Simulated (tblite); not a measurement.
# GFN2-xTB (tblite) on ZnCdSe2: a test of settings

Aim: start from a run with usual settings and see what each changed setting does to the results.

Computed with tblite 0.8.0 (GFN2-xTB (tblite), atoms fixed, no spin polarisation, unless a step's input says otherwise).

### 1 The starting structure

The structure is tetragonal, space group P-4m2 (No. 115). Conventional cell: a = 4.151 Å, b = 4.151 Å, c = 5.955 Å, α = 90.00°, β = 90.00°, γ = 90.00°. Zn (site symmetry -4m2) has 4 Se at 2.47 Å as nearest neighbours. Se (site symmetry 2mm) has 2 Zn at 2.47 Å and 2 Cd at 2.64 Å as nearest neighbours. Around Cd (site symmetry -4m2) lie 4 Se at 2.64 Å.

As a file:

```
Zn Se Cd
1.0
     4.15060    0.00000    0.00000
     0.00000    4.15060    0.00000
     0.00000    0.00000    5.95477
Zn Se Cd
1 2 1
Cartesian
  0.0000 0.0000 0.0000
  0.0000 2.0753 1.3470
  2.0753 0.0000 4.6078
  2.0753 2.0753 2.9774
```

The structure type (ordered alloy on zincblende lattice) is imposed and need not be the compound's stable one.

### 2 The reference run

The input, run.py:

```python
import json
from ase import Atoms
from ase.build import make_supercell
from ase.units import Bohr, GPa, Hartree
from tblite.interface import Calculator

atoms = Atoms(['Zn', 'Se', 'Cd', 'Se'],
              cell=[[4.15060208, 0.0, 0.0], [0.0, 4.15060208, 0.0], [0.0, 0.0, 5.9547743]],
              scaled_positions=[[0.0, 0.0, 0.0], [0.0, 0.5, 0.22620459], [0.5, 0.5, 0.5], [0.5, 0.0, 0.77379541]],
              pbc=True)
cluster = make_supercell(atoms, [[2, 0, 0], [0, 2, 0], [0, 0, 2]])
calc = Calculator('GFN2-xTB', cluster.numbers, cluster.positions / Bohr, lattice=cluster.cell[:] / Bohr, periodic=cluster.pbc)
calc.set('temperature', 0.02 / Hartree)
calc.set('max-iter', 150)
res = calc.singlepoint()
levels = res.get('orbital-energies') * Hartree
nv = round(res.get('orbital-occupations').sum() / 2)
cells = len(cluster) // len(atoms)
out = {'energy_per_cell': res.get('energy') * Hartree / cells, 'homo': levels[nv - 1], 'lumo': levels[nv],
       'stress': (-res.get('virial') * Hartree / cluster.get_volume() / GPa).tolist(), 'charges': res.get('charges')[:len(atoms)].tolist(), 'electrons': 2 * nv / cells}
json.dump(out, open('results.json', 'w'))
for key, value in out.items():
    print(key, value)
```

Launch:

```sh
$ python run.py
```

Standard output:

```text
------------------------------------------------------------
  cycle        total energy    energy error   density error
------------------------------------------------------------
      1     -54.20394579180  -5.4322289E+01   6.3098322E-01
      2     -55.71411637559  -1.5101706E+00   5.6891247E-01
      3     -60.67215831852  -4.9580419E+00   3.6625022E-01
      4     -61.26946818200  -5.9730986E-01   1.7108675E-01
      5     -61.70188204904  -4.3241387E-01   3.2029426E-02
      6     -61.69082937823   1.1052671E-02   2.8418993E-02
      7     -61.70378341587  -1.2954038E-02   6.3920517E-03
      8     -61.70569270843  -1.9092926E-03   1.7979896E-03
      9     -61.70573669811  -4.3989675E-05   1.2430933E-03
     10     -61.70580728988  -7.0591777E-05   2.8450165E-04
     11     -61.70580891594  -1.6260575E-06   2.0311721E-04
     12     -61.70581042453  -1.5085871E-06   4.3101641E-05
     13     -61.70581044365  -1.9124521E-08   1.0090238E-05
------------------------------------------------------------

 total:                                   2.657 sec
energy_per_cell -209.88757849108683
homo -10.42702221530681
lumo -7.52725585198041
stress [[3.454264360419167, -2.6590033211515837e-07, 2.3613144613346538e-07], [-2.6590033223826767e-07, 3.4542820124505265, -3.899674102856833e-08], [2.361314461637023e-07, -3.899674112239693e-08, 2.795230563458222]]
charges [0.2893408008617375, -0.27083763985940223, 0.2523297197080596, -0.27083485091029524]
electrons 16.0
```

Wall time 3.7 s (1 thread of Arm Neoverse N1, shared host); peak memory 0.095 GiB.

Gap 2.90 eV; pressure 3.2 GPa. The 32 atoms of the cluster fold only a few k-points onto the zone centre, so gap and energy may not be converged in the cluster's size.

### 3 Change: accuracy = 0.01

Edit run.py of step 2 so:

```diff
@@ -14,2 +14,3 @@
 calc.set('max-iter', 150)
+calc.set('accuracy', 0.01)
 res = calc.singlepoint()
```

Launch:

```sh
$ python run.py
```

Standard output:

```text
------------------------------------------------------------
  cycle        total energy    energy error   density error
------------------------------------------------------------
      1     -54.20394579180  -5.4322289E+01   6.3098322E-01
      2     -55.71411637559  -1.5101706E+00   5.6891247E-01
      3     -60.67215831852  -4.9580419E+00   3.6625022E-01
      4     -61.26946818200  -5.9730986E-01   1.7108675E-01
      5     -61.70188204904  -4.3241387E-01   3.2029426E-02
      6     -61.69082937823   1.1052671E-02   2.8418993E-02
      7     -61.70378341587  -1.2954038E-02   6.3920517E-03
      8     -61.70569270843  -1.9092926E-03   1.7979896E-03
      9     -61.70573669811  -4.3989675E-05   1.2430933E-03
     10     -61.70580728988  -7.0591777E-05   2.8450165E-04
     11     -61.70580891594  -1.6260575E-06   2.0311721E-04
     12     -61.70581042453  -1.5085871E-06   4.3101641E-05
     13     -61.70581044365  -1.9124521E-08   1.0090238E-05
     14     -61.70581044373  -7.7577056E-11   7.3074717E-06
     15     -61.70581044375  -1.9205970E-11   6.0069919E-06
     16     -61.70581044374   7.0343731E-12   3.8615882E-06
     17     -61.70581044378  -3.5250025E-11   1.1407643E-06
     18     -61.70581044378   4.9027449E-13   1.0380281E-06
     19     -61.70581044378  -1.0160761E-12   2.8955140E-07
     20     -61.70581044378   3.0553338E-13   1.5541309E-07
------------------------------------------------------------

 total:                                   2.746 sec
energy_per_cell -209.88757849151278
homo -10.427013287413219
lumo -7.527238782452658
stress [[3.454265363090582, -2.658981037765848e-07, 2.362996683243692e-07], [-2.6589810376581924e-07, 3.4542649278638504, -3.916229917353768e-08], [2.3629966838063668e-07, -3.916229914553449e-08, 2.7952326068902]]
charges [0.2893390767960762, -0.2708371844321948, 0.2523345787278256, -0.2708350867416894]
electrons 16.0
```

Wall time 3.8 s (1 thread of Arm Neoverse N1, shared host); peak memory 0.094 GiB.

Against the reference run the gap moves by 0.00 eV and the energy by 0.0 meV/atom.

### 4 Change: temperature = 0.1

Edit run.py of step 3 so:

```diff
@@ -12,5 +12,4 @@
 calc = Calculator('GFN2-xTB', cluster.numbers, cluster.positions / Bohr, lattice=cluster.cell[:] / Bohr, periodic=cluster.pbc)
-calc.set('temperature', 0.02 / Hartree)
+calc.set('temperature', 0.1 / Hartree)
 calc.set('max-iter', 150)
-calc.set('accuracy', 0.01)
 res = calc.singlepoint()
```

Launch:

```sh
$ python run.py
```

Standard output:

```text
------------------------------------------------------------
  cycle        total energy    energy error   density error
------------------------------------------------------------
      1     -54.20394579180  -5.4322289E+01   6.3098322E-01
      2     -55.71408315930  -1.5101374E+00   5.6891548E-01
      3     -60.67216525865  -4.9580821E+00   3.6625007E-01
      4     -61.26946516585  -5.9729991E-01   1.7108854E-01
      5     -61.70188254010  -4.3241737E-01   3.2030871E-02
      6     -61.69082981971   1.1052720E-02   2.8420128E-02
      7     -61.70378355199  -1.2953732E-02   6.3918649E-03
      8     -61.70569277982  -1.9092278E-03   1.7976988E-03
      9     -61.70573670512  -4.3925307E-05   1.2431452E-03
     10     -61.70580730326  -7.0598139E-05   2.8452871E-04
     11     -61.70580893047  -1.6272092E-06   2.0308877E-04
     12     -61.70581043848  -1.5080059E-06   4.3101801E-05
     13     -61.70581045759  -1.9115021E-08   1.0089844E-05
------------------------------------------------------------

 total:                                   2.656 sec
energy_per_cell -209.88757853850242
homo -10.427022178013436
lumo -7.527255477630711
stress [[3.4542697960583695, -2.659002355024312e-07, 2.361312683363145e-07], [-2.6590023550320276e-07, 3.4542874479208248, -3.8996729825528215e-08], [2.3613126837264826e-07, -3.899672992828886e-08, 2.795235976959399]]
charges [0.2893407725807917, -0.2708376064365059, 0.252329682572899, -0.27083481738752835]
electrons 16.0
```

It took 3.7 s on 1 thread of Arm Neoverse N1, shared host; peak memory 0.095 GiB.

Against the reference run the gap moves by 0.00 eV and the energy by 0.0 meV/atom.

### 5 Change: method = IPEA1-xTB

Edit run.py of step 4 so:

```diff
@@ -11,4 +11,4 @@
 cluster = make_supercell(atoms, [[2, 0, 0], [0, 2, 0], [0, 0, 2]])
-calc = Calculator('GFN2-xTB', cluster.numbers, cluster.positions / Bohr, lattice=cluster.cell[:] / Bohr, periodic=cluster.pbc)
-calc.set('temperature', 0.1 / Hartree)
+calc = Calculator('IPEA1-xTB', cluster.numbers, cluster.positions / Bohr, lattice=cluster.cell[:] / Bohr, periodic=cluster.pbc)
+calc.set('temperature', 0.02 / Hartree)
 calc.set('max-iter', 150)
```

Launch:

```sh
$ python run.py
```

Standard output:

```text
------------------------------------------------------------
  cycle        total energy    energy error   density error
------------------------------------------------------------
      1     -68.70642075835  -6.8603074E+01   8.2695361E-01
      2     -69.67570740822  -9.6928665E-01   3.8945425E-01
      3     -69.68363001246  -7.9226042E-03   1.9265622E-01
      4     -69.69265970118  -9.0296887E-03   4.4180213E-02
      5     -69.72542889162  -3.2769190E-02   4.1372500E-03
      6     -69.72542669048   2.2011354E-06   7.6283325E-04
      7     -69.72543037667  -3.6861867E-06   1.0062423E-05
      8     -69.72543037665   1.9539925E-11   4.6284217E-06
------------------------------------------------------------

 total:                                   0.971 sec
energy_per_cell -237.1657002117712
homo -12.357160074844321
lumo -11.186210459972044
stress [[-1.5216477984193582, 3.856693122446289e-15, 5.791415282142773e-15], [3.829489673748546e-15, -1.5216477984194205, -4.4021311604325184e-15], [5.823164952111986e-15, -4.264529155063096e-15, -3.9784526312635036]]
charges [0.24557559052051503, -0.24589050621893738, 0.24620542191744543, -0.24589050621893788]
electrons 16.0
```

Wall time 2 s (1 thread of Arm Neoverse N1, shared host); peak memory 0.099 GiB.

Totals of another method or basis aren't compared here.

### 6 Change: max-iter = 2

Edit run.py of step 5 so:

```diff
@@ -11,5 +11,5 @@
 cluster = make_supercell(atoms, [[2, 0, 0], [0, 2, 0], [0, 0, 2]])
-calc = Calculator('IPEA1-xTB', cluster.numbers, cluster.positions / Bohr, lattice=cluster.cell[:] / Bohr, periodic=cluster.pbc)
+calc = Calculator('GFN2-xTB', cluster.numbers, cluster.positions / Bohr, lattice=cluster.cell[:] / Bohr, periodic=cluster.pbc)
 calc.set('temperature', 0.02 / Hartree)
-calc.set('max-iter', 150)
+calc.set('max-iter', 2)
 res = calc.singlepoint()
```

Launch:

```sh
$ python run.py
```

Standard output:

```text
[... start of the log left out ...]
------------------------------------------------------------
  cycle        total energy    energy error   density error
------------------------------------------------------------
      1     -54.20394579180  -5.4322289E+01   6.3098322E-01
      2     -55.71411637559  -1.5101706E+00   5.6891247E-01
------------------------------------------------------------

 total:                                   2.522 sec
tblite.exceptions.TBLiteRuntimeError: SCF not converged in 2 cycles
```

Run time: 3.6 s. Hardware: 1 thread of Arm Neoverse N1, shared host; peak memory 0.095 GiB.

The run did not converge.

### 7 Change: cluster = 1x1x1

Edit run.py of step 6 so:

```diff
@@ -10,6 +10,6 @@
               pbc=True)
-cluster = make_supercell(atoms, [[2, 0, 0], [0, 2, 0], [0, 0, 2]])
+cluster = make_supercell(atoms, [[1, 0, 0], [0, 1, 0], [0, 0, 1]])
 calc = Calculator('GFN2-xTB', cluster.numbers, cluster.positions / Bohr, lattice=cluster.cell[:] / Bohr, periodic=cluster.pbc)
 calc.set('temperature', 0.02 / Hartree)
-calc.set('max-iter', 2)
+calc.set('max-iter', 150)
 res = calc.singlepoint()
```

Launch:

```sh
$ python run.py
```

Standard output:

```text
------------------------------------------------------------
  cycle        total energy    energy error   density error
------------------------------------------------------------
      1     -6.099810138033  -6.1146031E+00   8.8351676E-01
      2     -6.377256145878  -2.7744601E-01   7.4502234E-01
      3     -7.012594220592  -6.3533807E-01   1.1497994E+00
      4     -6.916669685175   9.5924535E-02   1.0972658E+00
      5     -7.423027365434  -5.0635768E-01   2.0622936E-01
      6     -7.422775648782   2.5171665E-04   2.0718587E-01
      7     -7.417896250032   4.8793988E-03   8.2454304E-02
      8     -7.425066192323  -7.1699423E-03   6.7406535E-02
      9     -7.426548418020  -1.4822257E-03   9.2329525E-03
     10     -7.426978039145  -4.2962113E-04   1.4122308E-03
     11     -7.426978856635  -8.1748999E-07   1.3821815E-03
     12     -7.426977965723   8.9091212E-07   8.2582968E-04
     13     -7.426980134325  -2.1686025E-06   6.4179305E-04
     14     -7.426980189570  -5.5244891E-08   3.5796244E-04
     15     -7.426980201671  -1.2100435E-08   7.4128330E-05
     16     -7.426980203737  -2.0661313E-09   1.1995380E-05
------------------------------------------------------------

 total:                                   0.388 sec
energy_per_cell -202.09842531921979
homo -10.054881480131712
lumo -8.668893381854684
stress [[5.357122038447393, -1.8761128701610434e-06, 1.5814957160254545e-06], [-1.8761128702450486e-06, 5.357147508921098, -1.5433846206408747e-06], [1.5814957154925023e-06, -1.54338462046386e-06, 9.713083685705769]]
charges [0.4078210531447213, -0.4563096007832371, 0.5047934330727132, -0.4563048854342004]
electrons 16.0
```

Run time: 1.4 s. Hardware: 1 thread of Arm Neoverse N1, shared host; peak memory 0.091 GiB.

Against the reference run the gap moves by -1.51 eV and the energy by +1947.3 meV/atom. One cell at the zone centre alone can't describe the crystal.

### 8 Change: cluster = 3x3x3

Edit run.py of step 7 so:

```diff
@@ -10,3 +10,3 @@
               pbc=True)
-cluster = make_supercell(atoms, [[1, 0, 0], [0, 1, 0], [0, 0, 1]])
+cluster = make_supercell(atoms, [[3, 0, 0], [0, 3, 0], [0, 0, 3]])
 calc = Calculator('GFN2-xTB', cluster.numbers, cluster.positions / Bohr, lattice=cluster.cell[:] / Bohr, periodic=cluster.pbc)
```

Launch:

```sh
$ python run.py
```

Standard output:

```text
------------------------------------------------------------
  cycle        total energy    energy error   density error
------------------------------------------------------------
      1     -183.3203689257  -1.8371978E+02   5.3673016E-01
      2     -184.4573110583  -1.1369421E+00   7.0705235E-01
      3     -208.0419203540  -2.3584609E+01   1.9045766E-01
      4     -208.0785736902  -3.6653336E-02   1.2254332E-01
      5     -208.7138349655  -6.3526128E-01   3.6135066E-02
      6     -208.7036428802   1.0192085E-02   2.9011732E-02
      7     -208.7250847254  -2.1441845E-02   1.1795695E-02
      8     -208.7482479830  -2.3163258E-02   2.8354173E-03
      9     -208.7494537767  -1.2057937E-03   6.0568975E-04
     10     -208.7495286388  -7.4862191E-05   1.8352064E-04
     11     -208.7495278414   7.9740795E-07   1.7675301E-04
     12     -208.7495329673  -5.1258146E-06   1.6117608E-05
     13     -208.7495330165  -4.9254709E-08   4.2441516E-06
------------------------------------------------------------

 total:                                  12.333 sec
energy_per_cell -210.3838564932817
homo -10.541609154101796
lumo -7.494707681702745
stress [[3.0037245571102402, -1.6606440099435764e-07, 6.494869832896495e-08], [-1.660644010096087e-07, 3.003726544697722, 3.409080739434273e-09], [6.49486982183053e-08, 3.409080747110866e-09, 2.6153653971541235]]
charges [0.2825209610217374, -0.2573139696035595, 0.23211349162913553, -0.2573131438761273]
electrons 16.0
```

It took 13 s on 1 thread of Arm Neoverse N1, shared host; peak memory 0.16 GiB.

Against the reference run the gap moves by +0.15 eV and the energy by -124.1 meV/atom. Another cluster folds other k-points onto the zone centre, and changes which images the real-space sums reach.

### 9 What moved

| change | ends | gap (eV) | energy (meV/atom) | pressure (GPa) | time |
| --- | --- | --- | --- | --- | --- |
| none | converged | 2.90 | 0 | 3.2 | 3.7 s |
| accuracy = 0.01 | converged | 0.00 | 0.0 | 0.0 | 3.8 s |
| temperature = 0.1 | converged | 0.00 | 0.0 | 0.0 | 3.7 s |
| method = IPEA1-xTB | converged | -1.73 | – | -5.6 | 2 s |
| max-iter = 2 | not converged | – | – | – | 3.6 s |
| cluster = 1x1x1 | converged | -1.51 | +1947.3 | +3.6 | 1.4 s |
| cluster = 3x3x3 | converged | +0.15 | -124.1 | -0.4 | 13 s |

The first row holds values, the others changes from it. Keys are the program's: temperature in eV (tblite) or K (CP2K), cutoffs in Ry, CUTOFP in Å. Among the numerical settings, cluster = 1x1x1 moves the energy most (+1947.3 meV/atom). 1 of the 6 changes gave no result. The changed runs test settings; they are no properties of the crystal.
